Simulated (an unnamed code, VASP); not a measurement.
**CuO: VASP beside the unnamed code**

Contents of INCAR:

```
  PREC = Accurate
  ENCUT = 520
  EDIFF = 1E-6
  ISMEAR = -1
  SIGMA = 0.05
  LREAL = False
  LASPH = True
  NELM = 80
  ALGO = Normal
  ISIF = 2
  LWAVE = False
  LCHARG = False
  GGA = PE
  NBANDS = 16
```

KPOINTS

```
regular mesh
0
Gamma
  11 11 10
```

File POSCAR:

```
CuO
1.0
    2.7979916932      0.0000000000      0.0000000000
   -1.3989958417      2.4231318872      0.0000000000
    0.0000000000      0.0000000000      2.7307012645
Cu O
1 1
Direct
    0.0000000000      0.0000000000      0.0000000000
    0.6666666667      0.3333333333      0.5000000000
```

input.yaml

```yaml
crystal:
  lattice:
    - [2.7979916932, 0.0, 0.0]
    - [-1.3989958417, 2.4231318872, 0.0]
    - [0.0, 0.0, 2.7307012645]
  atoms:
    - { symbol: Cu, position: [0.0, 0.0, 0.0] }
    - { symbol: O, position: [0.6666666667, 0.3333333333, 0.5] }
hamiltonian:
  xc: pbe
  pseudopotentials: { kind: paw }
kpoints:
  mp_grid: { grid: [11, 11, 10] }
scf:
  occupations: { method: fermi_dirac, width: 0.05 }
output:
  forces: true
  stress: true
  eigenvalues: true
```

Measurements of this composition are mostly on another form, of space group No. 15.

Alike in both runs: task single point; functional PBE; k mesh 11 × 11 × 10; occupations fermi-dirac, width 0.05 eV; no spin polarisation.

|  | VASP | unnamed code |
| --- | --- | --- |
| version | VASP 6.6.1 | unnamed code |
| potentials or method | VASP PAW PBE potentials, release 64 (Cu, O) | unnamed-code PAW |
| plane-wave cutoff (eV) | 520 | 420 |
| valence electrons in the cell | 17 | 25 |

```tsv
	VASP	unnamed code	unnamed code less VASP
gap on the k mesh at the Fermi level (eV)	none	none	-
pressure (GPa)	7.3	7.0	-0.21
largest component of the traceless stress (GPa)	5.96	5.96	-0.001
```

A gap of «none» marks a metal or a gap that the smearing closes. The two sets of potentials don't hold the same shells in valence.

Caveats: an odd number of electrons without spin polarisation forces a metal; a magnetic or distorted state may lie lower; the run has no spin polarisation; semilocal functionals often make such compounds metallic where correlation or magnetic order opens a gap, which also shifts bond lengths; the pressure holds a Pulay correction of +0.8 GPa for the finite cutoff (unnamed code).

Cost of the runs:

|  | VASP | unnamed code |
| --- | --- | --- |
| wall time | not given | 3.8 s |
| run on | 1 core | 2 threads |
| processor | AMD EPYC 7R43 (Zen 3) | AMD EPYC (Zen 3) |
| launch command | `mpirun -np 1 vasp_std > vasp.out` | `dft run input.yaml --threads 2 --pin off --max-ram 5632MiB --backend cpu --events-out ev --progress --plain --runs-dir out` |

Each time is that of a single run on a host shared with other jobs, which can slow it. A time includes anything else that the run computed. The unnamed code was a development build.
